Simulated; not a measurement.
## An added N started as a split pair with a Sr atom in cubic perovskite SrZrO3, 41 atoms, charge 0

Level of theory: DFT, PBEsol, PAW, plane waves.

Command:

```sh
dft run in.yaml --threads 8 --pin off --max-ram 13300MiB --runs-dir r --events-out ev --progress --plain
```

The input less its lattice and atoms (starting moments on atoms near the defect: 1 μB in all):

```yaml
crystal:
  symmetry: { detect: false }
kpoints:
  mp_grid: { grid: [1, 1, 1], shift: [0.25, 0.25, 0.25] }
hamiltonian:
  xc: pbesol
magnetization:
  spin_polarized: true
scf:
  occupations: { method: fermi_dirac, width: 0.01 }
relax:
  f_tol: 0.03
  max_steps: 80
  escape_saddle: false
  adjacent_minimum: "off"
output:
  forces: true
  eigenvalues: true
  populations: true
```

Start:

```xyz
41
Lattice="8.2600 0.0000 0.0000 0.0000 8.2600 0.0000 0.0000 0.0000 8.2600" Properties=species:S:1:pos:R:3 pbc="T T T"
Sr    0.0186    8.2553    8.2556
Sr    0.0182    8.2119    4.1134
Sr    8.2520    4.1012    0.0157
Sr    8.2465    4.1208    4.1228
Sr    4.1455    0.0424    8.2475
Sr    4.1451    0.0063    4.1410
Sr    4.1000    4.1486    8.2352
Sr    3.0840    3.0982    4.1357
Zr    2.0889    2.0717    2.0418
Zr    2.0398    2.0518    6.2131
Zr    2.0367    6.1570    2.0687
Zr    2.0371    6.2019    6.2079
Zr    6.1868    2.0767    2.0621
Zr    6.1896    2.0808    6.1992
Zr    6.1960    6.2122    2.0521
Zr    6.1820    6.1819    6.1913
O     2.0597    2.1104    0.0050
O     2.0514    2.0152    4.1165
O     2.0949    6.1914    8.2128
O     2.0529    6.2229    4.1047
O     6.1993    2.0612    8.2555
O     6.1949    2.0734    4.1479
O     6.2129    6.2076    0.0216
O     6.2129    6.2136    4.0985
O     0.0211    2.0506    2.0629
O     8.2466    2.0645    6.1592
O     0.0242    6.1790    2.0772
O     0.0099    6.2217    6.1863
O     4.1264    2.0871    2.0166
O     4.0955    2.0525    6.2066
O     4.1337    6.2063    2.0286
O     4.1102    6.1993    6.2241
O     2.0656    0.0303    2.0770
O     2.0569    8.2456    6.1752
O     2.0744    4.1158    2.0780
O     2.1034    4.1251    6.1858
O     6.2217    8.2568    2.0677
O     6.1744    0.0058    6.1956
O     6.1976    4.1332    2.0482
O     6.2042    4.1208    6.1742
N     5.1755    5.1699    4.1504
```

Steps:

```json
{"step": "start", "energy less the first (eV)": "0.000", "largest force component (eV/Å)": "29.137"}
{"step": "1", "energy less the first (eV)": "-8.293", "largest force component (eV/Å)": "13.400"}
{"step": "2", "energy less the first (eV)": "-11.785", "largest force component (eV/Å)": "6.148"}
{"step": "3", "energy less the first (eV)": "-13.540", "largest force component (eV/Å)": "2.890"}
{"step": "4", "energy less the first (eV)": "-15.136", "largest force component (eV/Å)": "1.331"}
{"step": "5", "energy less the first (eV)": "-16.145", "largest force component (eV/Å)": "0.693"}
{"step": "6", "energy less the first (eV)": "-16.677", "largest force component (eV/Å)": "0.905"}
{"step": "7", "energy less the first (eV)": "-16.996", "largest force component (eV/Å)": "0.798"}
{"step": "8", "energy less the first (eV)": "-17.229", "largest force component (eV/Å)": "1.042"}
{"step": "9", "energy less the first (eV)": "-17.346", "largest force component (eV/Å)": "0.265"}
{"step": "10", "energy less the first (eV)": "-17.366", "largest force component (eV/Å)": "0.347"}
{"step": "11", "energy less the first (eV)": "-17.386", "largest force component (eV/Å)": "0.060"}
{"step": "12", "energy less the first (eV)": "-17.387", "largest force component (eV/Å)": "0.032"}
{"step": "13", "energy less the first (eV)": "-17.387", "largest force component (eV/Å)": "0.011"}
```

A structure on the way, about -17.00 eV from the start:

```xyz
41
Lattice="8.2600 0.0000 0.0000 0.0000 8.2600 0.0000 0.0000 0.0000 8.2600" Properties=species:S:1:pos:R:3 pbc="T T T"
Sr    0.0291    8.0915    8.2164
Sr    0.0090    8.1889    4.1089
Sr    8.1776    4.2003    0.0385
Sr    0.0167    3.9541    4.1041
Sr    4.1735    8.1579    8.2240
Sr    4.0654    0.0550    4.1004
Sr    4.0422    4.1274    8.2585
Sr    3.8678    3.7259    4.1409
Zr    1.9843    2.0072    2.0105
Zr    1.9836    2.0111    6.2353
Zr    2.0370    6.1440    2.0434
Zr    2.0363    6.1517    6.2011
Zr    6.1488    2.0105    2.0429
Zr    6.1469    2.0171    6.2021
Zr    6.1200    6.1386    2.0041
Zr    6.1246    6.1414    6.2514
O     1.8048    2.4584    8.2562
O     2.2238    1.7214    4.1286
O     1.8205    5.7641    8.2548
O     2.1870    6.5832    4.1241
O     6.3345    1.5946    8.2520
O     5.9589    2.3935    4.1240
O     6.3757    6.5369    8.2573
O     6.7081    6.0716    4.1365
O     8.2133    2.0539    2.3490
O     8.2111    1.8838    5.9071
O     8.2399    6.1320    2.0725
O     8.2507    6.3608    6.1943
O     4.0746    2.0485    1.9362
O     4.0733    2.2038    6.3383
O     4.0745    6.2370    1.6174
O     4.0791    6.1031    6.6493
O     1.9613    8.2354    1.6870
O     2.1415    8.2445    6.5840
O     2.0511    4.0914    2.4516
O     1.9227    4.0969    5.7886
O     6.1037    8.2142    2.4296
O     5.9249    8.2201    5.8532
O     6.1754    4.0864    1.6033
O     6.3139    4.0969    6.5977
N     5.4199    5.6040    4.1237
```

End:

```
Sr Zr O N
1.0
     8.26000    0.00000    0.00000
     0.00000    8.26000    0.00000
     0.00000    0.00000    8.26000
Sr Zr O N
8 8 24 1
Direct
  0.00488 0.99029 0.99891
  0.99520 0.98896 0.49947
  0.99557 0.50077 0.99921
  0.99511 0.45451 0.49895
  0.50355 0.98055 0.99939
  0.48711 0.99086 0.49937
  0.48755 0.50156 0.99867
  0.46396 0.46959 0.49950
  0.24323 0.24070 0.24496
  0.24314 0.24056 0.75372
  0.24394 0.74302 0.24587
  0.24356 0.74303 0.75241
  0.74114 0.24279 0.24948
  0.74111 0.24276 0.74914
  0.74644 0.74516 0.24188
  0.74617 0.74529 0.75673
  0.20682 0.28538 0.99955
  0.27395 0.20930 0.49955
  0.22767 0.68840 0.99916
  0.25758 0.78810 0.49925
  0.76602 0.19887 0.99962
  0.71806 0.29271 0.49956
  0.75253 0.79572 0.99938
  0.82915 0.71291 0.49940
  0.99352 0.21891 0.28606
  0.99311 0.21961 0.71327
  0.99883 0.79117 0.23374
  0.99867 0.79147 0.76526
  0.49300 0.28015 0.22556
  0.49273 0.27863 0.77388
  0.49173 0.72824 0.20738
  0.49147 0.72906 0.78987
  0.27242 0.99743 0.20335
  0.27158 0.99724 0.79572
  0.22070 0.49429 0.29569
  0.22083 0.49404 0.70352
  0.71501 0.99548 0.29711
  0.71521 0.99549 0.70187
  0.77812 0.49767 0.21243
  0.77632 0.49782 0.78737
  0.66538 0.70744 0.49925
```

The calculation finished and met its thresholds.

Time: 47 s of wall time on 8 threads of an EPYC 9R45 processor, on a host shared with other runs; peak host memory 1.7 GiB.

Problem. How much energy did the relaxation gain, and which atom moved most?

Solution. 17.39 eV in 13 steps, from a start with small random displacements (neighbours that lie too close to an added atom are first pushed off) (the gain also holds any tilting of the ideal host); atom 8 (Sr) moved 1.08 Å, the median atom 0.37 Å (drift of the whole cell removed).

The moment started at 1 μB and ended at 1.0 μB; no other spin state is shown. The one k point has no symmetry partners, which can distort the end along one axis.
